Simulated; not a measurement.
# 4 guesses for Ta5O and where they end

The calculation used an electronic-structure code, DFT PBE, scalar-relativistic, plane waves, PAW. All cells share a 420 eV cutoff and Γ-centred k meshes spaced at most about 0.3 Å⁻¹ (about 0.25 or finer for metals, 2π included). No spin polarisation in the final relaxations.

Each guess was relaxed in cell and atoms at zero pressure, within the symmetry of its start. All energies are static (0 K, no zero-point motion). Coordination counts Ta atoms around O (those within 1.25 times the shortest such distance or 1.15 times the sum of covalent radii, 1.27 where that leaves under three; a plus sign parts nearer from farther groups; the shortest distance is added where it exceeds 1.18 times the sum of covalent radii).

```
guess   made from  start group  V start (Å³/atom)  end group  V end (Å³/atom)  coordination at the end  gap on mesh (eV)  E over the lowest end (meV/atom)
    1  CaAu5 type        F-43m               14.4          ?                ?                        ?                 ?                                 ?
    2  ErCo5 type       P6/mmm               16.6     P6/mmm             20.2        O 6+12 from 3.1 Å                 0                              1426
    3  Hf5Pb type       P4/mmm               16.4     P4/mmm             16.1                      O 8                 0                                 0
    4  Mg5Ag type        P-62m               18.1      P-62m             17.3          O 12 from 2.9 Å                 0                               612
```

Guess 1 as it starts:

```cif
data_structure
_symmetry_space_group_name_H-M 'F-43m'
_symmetry_Int_Tables_number 216
_cell_length_a 7.0204
_cell_length_b 7.0204
_cell_length_c 7.0204
_cell_angle_alpha 90.000
_cell_angle_beta 90.000
_cell_angle_gamma 90.000
_cell_volume 346.01
loop_
_atom_site_label
_atom_site_type_symbol
_atom_site_symmetry_multiplicity
_atom_site_Wyckoff_symbol
_atom_site_fract_x
_atom_site_fract_y
_atom_site_fract_z
_atom_site_occupancy
Ta1 Ta 4 c 0.25000 0.25000 0.25000 1
Ta2 Ta 16 e 0.62500 0.12500 0.12500 1
O1 O 4 a 0.00000 0.00000 0.00000 1
```

Question: Fill in the missing row: what does this guess relax into, and where does it rank?

Answer: It ends in space group F-43m (No. 216), with a = 7.668 Å, 18.8 Å³/atom and no gap. It lies 1.09 eV/atom over the lowest end, above guess 4 and below guess 2. Counting Ta atoms around O, this end has O 16 from 3.2 Å and the lowest (guess 3) has O 8.

```yaml
crystal:
  lattice:
    - [0.00000, 3.83411, 3.83411]
    - [3.83411, 0.00000, 3.83411]
    - [3.83411, 3.83411, 0.00000]
  atoms:
    - { symbol: Ta, position: [0.75000, 0.75000, 0.75000] }
    - { symbol: Ta, position: [0.37764, 0.86708, 0.37764] }
    - { symbol: Ta, position: [0.37764, 0.37764, 0.86708] }
    - { symbol: Ta, position: [0.37764, 0.37764, 0.37764] }
    - { symbol: Ta, position: [0.86708, 0.37764, 0.37764] }
    - { symbol: O, position: [0.00000, 0.00000, 0.00000] }
```

Energies over the elements count from the elements' standard structures at the same level (O₂ as a molecule), with no fitted energy shifts.

Question: Is the lowest end bound against the elements?

Answer: Yes: its formation energy is −0.22 eV/atom. It lies below the elements, which doesn't yet make it stable against other compounds or structures.

Spin–orbit coupling, which can matter for Ta, is left out. Cells relaxed within their symmetry can be saddle points. A lower structure may well exist outside this small set. Some candidate types were left out of the draw beforehand, so a known form may be missing.

Timing: 4 of the runs behind this (PBE cell relaxation; inputs of 6 atoms) took 2 to 7.2 min of wall time each, on one thread of AMD EPYC (Zen 3). Launch command: `dft run input.yaml --threads 1 --pin off --max-ram 2560MiB --backend cpu --events-out ev --progress --plain --runs-dir out`. The hosts were shared, and the program was a development build.
